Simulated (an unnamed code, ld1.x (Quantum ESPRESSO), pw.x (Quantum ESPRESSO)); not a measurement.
# Equation-of-state test of one TM potential (Ti)

titanium (Ti), norm-conserving Troullier–Martins (Kleinman–Bylander form), made with ld1.x (Quantum ESPRESSO) 7.5 (PBE, scalar-relativistic). Core [Ar], reference 3d2 4s2 4p0. Waves: 4p (bound, empty): rc 3.65 bohr; 3d (bound): rc 1.95 bohr; 4f channel at 0.05 Ry: rc 3.40 bohr; 4s (bound): rc 3.20 bohr. Local part: the s channel. Core correction: a·sin(br)/r model core inside 1.16 bohr.

Atomic tests: cutoffs needed: 55 Ry and 70 Ry (the cutoffs (Ry, on a coarse ladder) from which the occupation-weighted sum of valence levels, in a spherical-Bessel basis at the reference potential, stays within 10 and 1 mRy of its value at 400 Ry); ghost test: no extra level below or beside the all-electron valence levels (p, d, f, s tested) (spherical-Bessel basis up to 400 Ry, 20 bohr box); configuration tests: 1 of 7 tests not solved or not reliable.

Crystal test: bcc Ti in pw.x 7.5, no spin, 14³ k-points, Fermi–Dirac smearing 0.01 Ry, cutoffs 85/340 Ry. The reference is all-electron LAPW (unnamed code) with the same functional, mesh and smearing; V0 and B0 come from Birch–Murnaghan fits to the pressures at five volumes. Errors are pseudo minus all-electron; Δ is the rms difference of the E(V) curves that follow from these fits, minima aligned, over ±6 % about the mean V0. Mesh and smearing are coarse, so the numbers serve the comparison and aren't converged zero-temperature values; the lattice is a test structure that the element need not adopt.

```tsv
V (Å³/atom)	P all-electron (GPa)	P pseudo (GPa)
16.476	6.10	12.13
16.909	3.01	8.45
17.343	0.23	5.16
17.777	-2.25	2.22
18.210	-4.47	-0.42
```

All-electron: a0 = 3.264 Å (V0 = 17.38 Å³/atom), B0 = 104.1 GPa.

Pseudopotential: mean pressure error (GPa): +4.98; a0 (Å): 3.310; a0 error (%): +1.43; B0 error (%): +2.1; Δ (meV/atom): 17.5. The largest radius (3.65 bohr) exceeds half the bond length (2.67 bohr), so the spheres overlap, which is one possible source of error among others. This is a poor potential for the solid. Atomic configuration tests: 1 of 7 tests not solved or not reliable.

At the middle volume, how do free energy and pressure move when the wave cutoff is lowered (ecutrho kept at four times it)?

```tsv
cutoff (Ry)	shift of F (meV/atom)	shift of P (GPa)
38	+2100.6	-73.20
51	+193.5	-12.66
68	+1.2	-0.12
```

The run at the middle volume (104 k-points, 7 iterations) took about 9.8 s on one core of a shared host (Neoverse-V2, 192 threads, 742 GiB, load 47).
